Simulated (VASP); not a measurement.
Here is a VASP 6.6.1 calculation.

File POSCAR:

```
Cd2TeSe
1.0
    4.4656228291      0.0000000000      0.0000000000
   -2.2328114145      3.8673428138      0.0000000000
    0.0000000000      0.0000000000      7.3716277075
Se Te Cd
1 1 2
Direct
    0.6666666667      0.3333333333      0.0020274268
    0.3333333333      0.6666666667      0.4956973252
    0.6666666667      0.3333333333      0.6419204422
    0.3333333333      0.6666666667      0.1103548059
```

The input INCAR.step1:

```
PREC = Accurate
ENCUT = 520
ISMEAR = 0
SIGMA = 0.01
LREAL = F
LASPH = T
NELM = 100
NBANDS = 26
GGA = PE
ALGO = Normal
EDIFF = 1E-4
LWAVE = T
LCHARG = F
```

File INCAR.step2:

```
PREC = Accurate
ENCUT = 520
EDIFF = 1E-6
ISMEAR = 0
SIGMA = 0.01
LREAL = F
LASPH = T
NELM = 100
ALGO = Normal
ISIF = 2
LWAVE = F
LCHARG = T
METAGGA = R2SCAN
LMIXTAU = T
LELF = T
LVHAR = T
NBANDS = 26
ISTART = 1
```

File KPOINTS:

```
Automatic mesh
0
Gamma
  6 6 4
```

Potentials or basis: VASP PAW PBE potentials, release 64 (Se, Te, Cd).

Launch:

```sh
$ cat potpaw_PBE.64/Se/POTCAR potpaw_PBE.64/Te/POTCAR potpaw_PBE.64/Cd/POTCAR > POTCAR
$ cp INCAR.step1 INCAR
$ mpirun -np 1 vasp_std > vasp.out
$ cp INCAR.step2 INCAR
$ mpirun -np 1 vasp_std > vasp.out
```

Problem. What does it give for the largest force?

Solution. 0.012 eV/Å.

Problem. Estimate the pressure.

Solution. 0.4 GPa.

Problem. Predict the band gap on the k mesh.

Solution. 0.64 eV, direct.

Stress tensor (GPa, compression positive):
```
0.52 0.00 0.00
0.00 0.52 0.00
0.00 0.00 0.14
```

Caveat: the PAW data sets were made with another functional, which shifts forces and pressure a little; spin-orbit coupling is left out, which moves the levels of the heavy elements.

Time and hardware: the r2SCAN single point behind this (4 atoms in its input) took 3.6 min (wall time) on one MPI rank of Intel Xeon Platinum 8259CL (Skylake/Cascade Lake). The host was shared, so the time is rough.
